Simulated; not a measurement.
Computed with DFT PBE, scalar-relativistic, plane waves, PAW. All cells share a 420 eV cutoff and Γ-centred k meshes spaced about 0.3 Å⁻¹ or finer (0.25 for metals, 2π included). Collinear spin where magnetic atoms keep a moment.

These are static total energies at zero pressure.

Compare these two cells of Ti₂Te₂S, each relaxed at this level.

A. (no moments)

```yaml
crystal:
  lattice:
    - [1.78416, 1.03008, 10.77800]
    - [-1.78416, 1.03008, 10.77800]
    - [0.00000, -2.06017, 10.77800]
  atoms:
    - { symbol: Ti, position: [0.62442, 0.62442, 0.62442] }
    - { symbol: Ti, position: [0.37558, 0.37558, 0.37558] }
    - { symbol: Te, position: [0.10087, 0.10087, 0.10087] }
    - { symbol: Te, position: [0.89913, 0.89913, 0.89913] }
    - { symbol: S, position: [0.00000, 0.00000, 0.00000] }
```

B. (ferromagnetic moments up to 0.4 μB)

```yaml
crystal:
  lattice:
    - [-1.80782, 2.80396, 5.81331]
    - [1.80782, -2.80396, 5.81331]
    - [1.80782, 2.80396, -5.81331]
  atoms:
    - { symbol: Ti, position: [0.36548, 0.36548, 0.00000] }
    - { symbol: Ti, position: [0.63452, 0.63452, 0.00000] }
    - { symbol: Te, position: [0.82420, 0.32420, 0.50000] }
    - { symbol: Te, position: [0.17580, 0.67580, 0.50000] }
    - { symbol: S, position: [0.50000, 0.00000, 0.50000] }
```

Problem. Which would you expect to be lower, and how large is the difference?

Solution. A is lower, by 34 meV/atom. A has space group R-3m (No. 166), 23.8 Å³/atom and no gap on its mesh; B has space group Immm (No. 71), 23.6 Å³/atom and no gap. Their magnetic states differ too. In A, Ti is surrounded by 3 S at 2.47 Å and 3 Te at 2.80 Å; Te has 3 Ti at 2.80 Å, 1 S at 3.26 Å and 6 Te at 3.57 Å; S has 6 Ti at 2.47 Å and 2 Te at 3.26 Å. In B, Ti has 2 S at 2.39 Å and 4 Te at 2.84–2.85 Å; around Te lie 4 Ti at 2.84–2.85 Å; S is surrounded by 4 Ti at 2.39 Å. Both come from trial cells of a structure search, whose lowest cell (P-3m1, 23.1 Å³/atom) lies 92 meV/atom below the lower of the two.

No dispersion correction is applied, so the spacing and binding between layers, chains or molecules are poorly described (R-3m), and this can change margins and order among such cells. These runs have no spin–orbit coupling, which can matter for Te. Another magnetic order may lie lower. Trial moments fell under 0.15 μB along the way in R-3m; another start might hold them. Cells relaxed within their symmetry can be saddle points. Some candidate types were left out of the draw beforehand, so a known form may be missing.

Run times: 4 of the runs behind this (PBE cell relaxation; inputs of 5 atoms) took 1.9 to 16 min of wall time each, on one thread of Intel Xeon at 2.5 GHz (Skylake/Cascade Lake). Launch command: `dft run input.yaml --threads 1 --pin off --max-ram 2560MiB --backend cpu --events-out ev --progress --plain --runs-dir out`. The hosts were shared, and the program was a development build.
